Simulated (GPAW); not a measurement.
# MoP (Fm-3m) in GPAW: reference runs

How does MoP come out in PBE? The cell is run as given.

All numbers are computed with GPAW 26.7.0; they aren't measurements. Logs are shortened: lines on timing, memory, paths and dates and some standing lists are left out, and cuts for length are marked. The log counts tension as positive stress, the text compression.

## (1) The structure

It takes space group Fm-3m (No. 225, cubic). The conventional cell has a = 4.951 Å, b = 4.951 Å, c = 4.951 Å, α = 90.00°, β = 90.00°, γ = 90.00°. Mo (site symmetry m-3m) has 6 P at 2.48 Å as nearest neighbours. P (site symmetry m-3m) has 6 Mo at 2.48 Å as nearest neighbours.

The cell was built by a generator and needn't be a form met in nature.

## (2) Single point, PBE

The input, run.py:

```python
from ase import Atoms
from ase.dft.bandgap import bandgap
from ase.io import write
from ase.units import Bohr, GPa
from gpaw import GPAW, PW
from gpaw.elf import elf_from_dft_calculation

atoms = Atoms(['Mo', 'P'],
              cell=[[0.0, 2.47573, 2.47573],
                    [2.47573, 0.0, 2.47573],
                    [2.47573, 2.47573, 0.0]],
              scaled_positions=[[0.5, 0.5, 0.5],
                                [0.0, 0.0, 0.0]],
              pbc=True)

calc = GPAW(mode=PW(600),
            xc='PBE',
            kpts={'size': (9, 9, 9), 'gamma': True},
            occupations={'name': 'fermi-dirac', 'width': 0.05},
            nbands=20,
            convergence={'density': 1e-05, 'energy': 1e-05},
            maxiter=150,
            txt='gpaw.txt')
atoms.calc = calc
energy = atoms.get_potential_energy()
forces = atoms.get_forces()
stress = atoms.get_stress()
calc.write('gs.gpw')
write('result.traj', atoms)
print(f'Energy: {energy:.6f} eV')
print('Forces (eV/A):')
print(forces.round(4))
print('Stress (GPa):', (stress / GPa).round(3))
print('Fermi level:', round(calc.get_fermi_level(), 4), 'eV')
print(f'Gap: {bandgap(calc)[0]:.4f} eV, direct: {bandgap(calc, direct=True)[0]:.4f} eV')

# fields on the real-space grid
write('density.cube', atoms, data=calc.get_pseudo_density() * Bohr**3)
write('potential.cube', atoms, data=calc.get_electrostatic_potential())
write('elf.cube', atoms, data=elf_from_dft_calculation(calc).data)
```

Potentials or basis: GPAW PAW data sets (gpaw-data 1.2.1), pw.

The run is started by

```sh
$ OMP_NUM_THREADS=1 python run.py
```

gpaw.txt:

```text
__  _  _
 | _ |_)|_||  |
 |__||  | ||/\| - 26.7.0

Input parameters:
  mode=PW(ecut=600.0),
  convergence={'density': 1e-05, 'energy': 1e-05},
  kpts=MonkhorstPack(size=(9, 9, 9), gamma=True),
  maxiter=150,
  nbands=20,
  occupations=Occupations(name='fermi-dirac', width=0.05),
  xc=XC(name='PBE')

Diagonalizing LCAO Hamiltonian
Converting LCAO to pw mode

               Mo

       P

Atoms  # Å, Bohr magnetons
|   | symbol |        x |        y |        z |    initial magnetic moments |
|---|--------|----------|----------|----------|-----------------------------|
| 0 |     Mo | 2.475730 | 2.475730 | 2.475730 | ( 0.0000,  0.0000,  0.0000) |
| 1 |      P | 0.000000 | 0.000000 | 0.000000 | ( 0.0000,  0.0000,  0.0000) |

Unit cell  # Å
| periodic |        x |        y |        z |  lengths |    angles |
|----------|----------|----------|----------|----------|-----------|
|      yes | 0.000000 | 2.475730 | 2.475730 | 3.501211 | 60.000000 |
|      yes | 2.475730 | 0.000000 | 2.475730 | 3.501211 | 60.000000 |
|      yes | 2.475730 | 2.475730 | 0.000000 | 3.501211 | 60.000000 |

Number of symmetries: 48
Symmetry operations  # r_c * U_cc + t_c -> r_c
|    | kind |            matrix            |
|----|------|------------------------------|
|  0 |  σ   |  1, 0, 0,  1, 0,-1,  1,-1, 0 |
|  1 |  C2  |  1, 0, 0,  1,-1, 0,  1, 0,-1 |
|  2 |  E   |  1, 0, 0,  0, 1, 0,  0, 0, 1 |
|  3 |  σ   |  1, 0, 0,  0, 0, 1,  0, 1, 0 |
|  4 |  C4  |  1, 0,-1,  1, 0, 0,  1,-1, 0 |
|  5 |  S6  |  1, 0,-1,  1,-1, 0,  1, 0, 0 |
|  6 |  σ   |  1, 0,-1,  0, 1,-1,  0, 0,-1 |
|  7 |  C3  |  1, 0,-1,  0, 0,-1,  0, 1,-1 |
|  8 |  S6  |  1,-1, 0,  1, 0, 0,  1, 0,-1 |
|  9 |  C4  |  1,-1, 0,  1, 0,-1,  1, 0, 0 |
| 10 |  C3  |  1,-1, 0,  0,-1, 1,  0,-1, 0 |
| 11 |  σ   |  1,-1, 0,  0,-1, 0,  0,-1, 1 |
| 12 |  σ   |  0, 1, 0,  1, 0, 0,  0, 0, 1 |
| 13 |  C4  |  0, 1, 0,  0, 1,-1, -1, 1, 0 |
| 14 |  C3  |  0, 1, 0,  0, 0, 1,  1, 0, 0 |
| 15 |  S6  |  0, 1, 0, -1, 1, 0,  0, 1,-1 |
| 16 |  C2  |  0, 1,-1,  1, 0,-1,  0, 0,-1 |
| 17 |  σ   |  0, 1,-1,  0, 1, 0, -1, 1, 0 |
| 18 |  S4  |  0, 1,-1,  0, 0,-1,  1, 0,-1 |
| 19 |  C4  |  0, 1,-1, -1, 1, 0,  0, 1, 0 |
| 20 |  C3  |  0, 0, 1,  1, 0, 0,  0, 1, 0 |
| 21 |  σ   |  0, 0, 1,  0, 1, 0,  1, 0, 0 |
| 22 |  S6  |  0, 0, 1,  0,-1, 1, -1, 0, 1 |
| 23 |  C4  |  0, 0, 1, -1, 0, 1,  0,-1, 1 |
| 24 |  S4  |  0, 0,-1,  1, 0,-1,  0, 1,-1 |
| 25 |  C3  |  0, 0,-1,  0, 1,-1,  1, 0,-1 |
| 26 |  C2  |  0, 0,-1,  0,-1, 0, -1, 0, 0 |
| 27 |  S6  |  0, 0,-1, -1, 0, 0,  0,-1, 0 |
| 28 |  S4  |  0,-1, 1,  1,-1, 0,  0,-1, 0 |
| 29 |  C4  |  0,-1, 1,  0, 0, 1, -1, 0, 1 |
| 30 |  C2  |  0,-1, 1,  0,-1, 0,  1,-1, 0 |
| 31 |  σ   |  0,-1, 1, -1, 0, 1,  0, 0, 1 |
| 32 |  C3  |  0,-1, 0,  1,-1, 0,  0,-1, 1 |
| 33 |  S6  |  0,-1, 0,  0, 0,-1, -1, 0, 0 |
| 34 |  S4  |  0,-1, 0,  0,-1, 1,  1,-1, 0 |
| 35 |  C2  |  0,-1, 0, -1, 0, 0,  0, 0,-1 |
| 36 |  C2  | -1, 1, 0,  0, 1, 0,  0, 1,-1 |
| 37 |  S6  | -1, 1, 0,  0, 1,-1,  0, 1, 0 |
| 38 |  S4  | -1, 1, 0, -1, 0, 1, -1, 0, 0 |
| 39 |  C3  | -1, 1, 0, -1, 0, 0, -1, 0, 1 |
| 40 |  S6  | -1, 0, 1,  0, 0, 1,  0,-1, 1 |
| 41 |  C2  | -1, 0, 1,  0,-1, 1,  0, 0, 1 |
| 42 |  C3  | -1, 0, 1, -1, 1, 0, -1, 0, 0 |
| 43 |  S4  | -1, 0, 1, -1, 0, 0, -1, 1, 0 |
| 44 |  C2  | -1, 0, 0,  0, 0,-1,  0,-1, 0 |
| 45 |  i   | -1, 0, 0,  0,-1, 0,  0, 0,-1 |
| 46 |  σ   | -1, 0, 0, -1, 1, 0, -1, 0, 1 |
| 47 |  C2  | -1, 0, 0, -1, 0, 1, -1, 1, 0 |

BZ-sampling:
  Number of BZ points: 729
  Number of IBZ points: 35

  Monkhorst-Pack size: [9, 9, 9]
  Monkhorst-Pack shift: [0, 0, 0]

K-points  # in reciprocal-cell coordinates
|     |                                coordinates |     weight |
|-----|--------------------------------------------|------------|
|   0 | (  0.00000000,   0.00000000,   0.00000000) | 0.00137174 |
|   1 | (  0.11111111,   0.11111111,   0.00000000) | 0.00823045 |
|   2 | (  0.11111111,   0.11111111,   0.11111111) | 0.01097394 |
|   3 | (  0.22222222,   0.11111111,   0.11111111) | 0.01646091 |
|   4 | (  0.22222222,   0.22222222,   0.00000000) | 0.00823045 |
|   5 | (  0.22222222,   0.22222222,   0.11111111) | 0.03292181 |
|   6 | (  0.22222222,   0.22222222,   0.22222222) | 0.01097394 |
|   7 | (  0.33333333,   0.22222222,   0.11111111) | 0.03292181 |
|   8 | (  0.33333333,   0.22222222,   0.22222222) | 0.03292181 |
|   9 | (  0.33333333,   0.33333333,  -0.33333333) | 0.01646091 |
| ... |                                            |            |
|  34 | (  0.44444444,   0.44444444,   0.44444444) | 0.01097394 |

Plane wave coefficients: 1022
Cutoff: 600.0 eV

Spin-components: 1 (collinear spins)
Bands:           20
Projectors:      11
Spin-degeneracy: 2
Datatype:        complex128

Parallelization:
  kpt:    1
  domain: 1
  band:   1

Density:
  Valence electrons: 19.0
  Components: 1
  Grid points: [20 20 20]
  Charge: 0.0  # |e|

Potential:
  Grid points: [20 20 20]

species:
  Mo:
    name:    Molybdenum
    Z:       42.0
    valence: 14
    core:    28
    charge:  0.0  # [|e|]
    compensation charges:
      type: gauss
      rc: 0.38  # [Å]
      lmax: 2
    cutoffs:
      filter: 2.16  # [Å]
      core: 1.42  # [Å]
    projectors
    | kind |    occ | energy [eV] | rcut [Å] |
    |------|--------|-------------|----------|
    |   4s |  2.000 |     -64.307 |    1.238 |
    |   5s |  1.000 |      -4.084 |    1.238 |
    |   4p |  6.000 |     -38.491 |    1.296 |
    |   5p |  0.000 |      -1.044 |    1.296 |
    |   4d |  5.000 |      -3.754 |    1.296 |
    |    d |        |      23.458 |    1.296 |

    Using partial waves for Mo as LCAO basis

  P:
    name:    Phosphorus
    Z:       15.0
    valence: 5
    core:    10
    charge:  0.0  # [|e|]
    compensation charges:
      type: gauss
      rc: 0.30  # [Å]
      lmax: 2
    cutoffs:
      filter: 1.69  # [Å]
      core: 1.81  # [Å]
    projectors
    | kind |    occ | energy [eV] | rcut [Å] |
    |------|--------|-------------|----------|
    |   3s |  2.000 |     -13.968 |    0.953 |
    |   3p |  3.000 |      -5.506 |    0.953 |
    |    s |        |      13.244 |    0.953 |
    |    p |        |      21.705 |    0.953 |
    |    d |        |       0.000 |    0.953 |

    Using partial waves for P as LCAO basis

Reference energy: -119436.986290  # eV

eigensolver:
  PPCG
  Converge bands: occupied
  niter=2

density mixing:
  MSR1-Mixer
  Pratt-step length: 0.05
  Maximum mixing coefficient: 0.75
  Old densities: 10
  SVD Regularization: 0.005
  Good broyden scale: 1.0
  Trust region scale: 1.0
  Backstep threshold: 4.0
  History deletion threshold: 6.0
  Fourier metric: weight=20.0, sigma=0.015

occupation numbers:
  Fermi-Dirac:
    width: 0.0500  # eV

poisson solver:
  ecut: 4800.0  # eV

xc functional:
  name: PBE with 2 nearest neighbor stencil

convergence criteria:
- Maximum integral of absolute [dens]ity change: 1e-05 electrons / valence electron
- Maximum [total energy] change in last 3 cyles: 1e-05 eV / valence electron
- Maximum integral of absolute [eigenst]ate change: 4e-08 eV^2 / valence electron
maximum number of iterations: 150

SCF iterations
|iter     | |      energy | eigst |  dens |
|---------|-|-------------|-------|-------|
|iter:   1| |  -17.907568 | +0.57 |       |
|iter:   2| |  -17.490825 | -1.75 | -0.94 |
|iter:   3| |  -16.637980 | -1.24 | -1.02 |
|iter:   4| |  -16.631377 | -3.02 | -1.71 |
|iter:   5| |  -16.635862 | -3.11 | -1.96 |
|iter:   6| |  -16.635947 | -4.66 | -2.65 |
|iter:   7| |  -16.635945c| -5.90 | -3.41 |
|iter:   8| |  -16.635945c| -7.48c| -4.29 |
|iter:   9| |  -16.635945c| -8.15c| -5.11c|

Converged in 9 steps
Energy contributions relative to reference atoms: (reference = -119436.986290)

Energy contributions:
  Kinetic:          -4.689061
  Coulomb:           1.718970
  Zero:             -0.371508
  External:          0.000000
  Xc:              -13.282865
  Entropy:          -0.022963
  Spinorbit:         0.000000
  ----------------------------
  Free energy:     -16.647427
  Extrapolated:    -16.635945

dipole moment: (-13.354788, -13.354788, -13.354788)  # |e|*Ang

Fermi level: 11.887
Eigenvalues  # (at kpt = [0.000, 0.000, 0.000])
| band index |      eig [eV] | occ [0-2] |
|------------|---------------|-----------|
|          0 |       -49.566 |     2.000 |
|        ... |               |           |
|          5 |         9.565 |     2.000 |
|          6 |         9.565 |     2.000 |
|          7 |         9.565 |     2.000 |
|          8 |        10.010 |     2.000 |
|          9 |        10.010 |     2.000 |
|         10 |        11.660 |     1.979 |
|         11 |        11.660 |     1.979 |
|         12 |        11.660 |     1.979 |
|         13 |        18.740 |     0.000 |
|         14 |        20.644 |     0.000 |
|         15 |        24.532 |     0.000 |
|         16 |        24.532 |     0.000 |
|         17 |        24.532 |     0.000 |
|         18 |        29.684 |     0.000 |
|         19 |        29.695 |     0.000 |

No gap
No difference between direct/indirect transitions

Forces  # eV/Ang
|       x |       y |        z |
|---------|---------|----------|
| 0.00000 | 0.00000 | -0.00000 |  # Mo   0
| 0.00000 | 0.00000 |  0.00000 |  # P    1

Stress tensor  # eV/Ang^3
|         x |         y |         z |
|-----------|-----------|-----------|
| -0.002338 |  0.000000 |  0.000000 |
|  0.000000 | -0.002338 | -0.000000 |
|  0.000000 | -0.000000 | -0.002338 |

# Writing to gs.gpw (mode='')
```

Wall time 13 s (1 thread of Arm Neoverse V1, shared host); peak memory 0.14 GiB.

What came out:

```yaml
Free_energy: -16.6474 eV
Pressure: 0.4 GPa
Band_gap_on_the_k_mesh: none (metal or under the smearing width)
```
